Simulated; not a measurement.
SrBr2 in the fluorite structure, relaxed with r2SCAN in a plane-wave code. The symmetry is Fm-3m (No. 225, cubic); conventional cell a = 7.405 Å, 33.84 Å³ an atom. Around Sr lie 8 Br at 3.21 Å; around Br lie 4 Sr at 3.21 Å.

The axes x, y and z are those of this cell:
```xyz
3
Lattice="0.0000 3.7026 3.7026 3.7026 0.0000 3.7026 3.7026 3.7026 0.0000" Properties=species:S:1:pos:R:3 pbc="T T T"
Sr    0.0000    0.0000    0.0000
Br    1.8513    1.8513    1.8513
Br    5.5538    5.5538    5.5538
```

Unstrained: With PBE the valence top lies at X and the conduction bottom at Γ, 4.193 eV higher; the smallest vertical gap, at X, is 4.512 eV. The r2SCAN gap is indirect, 4.844 eV (X to Γ), below the direct gap of 4.999 eV at X. With HSE06 the valence top lies at X and the conduction bottom at Γ, 5.319 eV higher; the smallest vertical gap, at X, is 5.639 eV. Meshes: PBE 6×6×6, r2SCAN 6×6×6, HSE06 4×4×4. Strains are changes of length per length, and xy shears are angles. After each strain the atoms were relaxed again with r2SCAN within the symmetry that the strain leaves, so tilts or polar shifts that break it weren't tested; points keep the names that they have in the unstrained zone. All values are calculated for a non-magnetic cell, which may be hypothetical.

(1) Apply uniaxial +5.55 % along x, other directions held. How far does the gap move, against the unstrained cell?

(2) Apply biaxial -3.5 % in x and y, z held. How far does the gap move, against the unstrained cell?

(3) Apply xy shear, engineering strain (angle) +5.85 %. How far does the gap move, against the unstrained cell?

(4) Order the strained cells by their HSE06 gap, smallest first.
A. uniaxial +5.55 % along x, other directions held
B. biaxial -3.5 % in x and y, z held
C. xy shear, engineering strain (angle) +5.85 %

Results:

(1) PBE: the gap goes from 4.193 to 3.855 eV (-0.338 eV). r2SCAN: the gap goes from 4.844 to 4.488 eV (-0.356 eV). HSE06: the gap goes from 5.319 to 4.967 eV (-0.352 eV). The r2SCAN energy rises by 18.6 meV an atom.

(2) PBE: the gap goes from 4.193 to 4.273 eV (+0.080 eV). r2SCAN: the gap goes from 4.844 to 4.808 eV (-0.036 eV); it turns from indirect (X → Γ) to direct (X). HSE06: the gap goes from 5.319 to 5.403 eV (+0.084 eV). The r2SCAN energy rises by 22.2 meV an atom.

(3) PBE: the gap goes from 4.193 to 4.191 eV (-0.002 eV). r2SCAN: the gap goes from 4.844 to 4.844 eV (0.000 eV). HSE06: the gap goes from 5.319 to 5.317 eV (-0.002 eV). The r2SCAN energy rises by 2.3 meV an atom.

(4) A (4.97 eV), C (5.32 eV), B (5.40 eV).

The runs are scalar-relativistic, without spin-orbit coupling.

The meshes of the hybrids are coarse, so their gaps aren't converged to the digits shown.

Cost: 15 timed runs behind this (inputs of 3 atoms) took 1.2 to 31 s of wall time each (median 3.2 s), on 2 to 4 threads (processor not recorded). For example: PBE single point (3 runs), 1.2 to 1.8 s each on 4 threads; PBE band structure, 1.4 s on 2 threads; r2SCAN single point (4 runs), 2.7 to 4.4 s each on 2 to 4 threads; PBE relaxation, 3.2 s on 2 threads; r2SCAN relaxation, 7.1 s on 2 threads; HSE06 single point (4 runs), 24 to 31 s each on 2 to 4 threads. Launch command of the longest: `dft run input.yaml --threads 4 --pin off --max-ram 3686MiB --backend cpu --events-out ev --progress --plain --runs-dir out`. This isn't a like-for-like benchmark. The program was a development build.
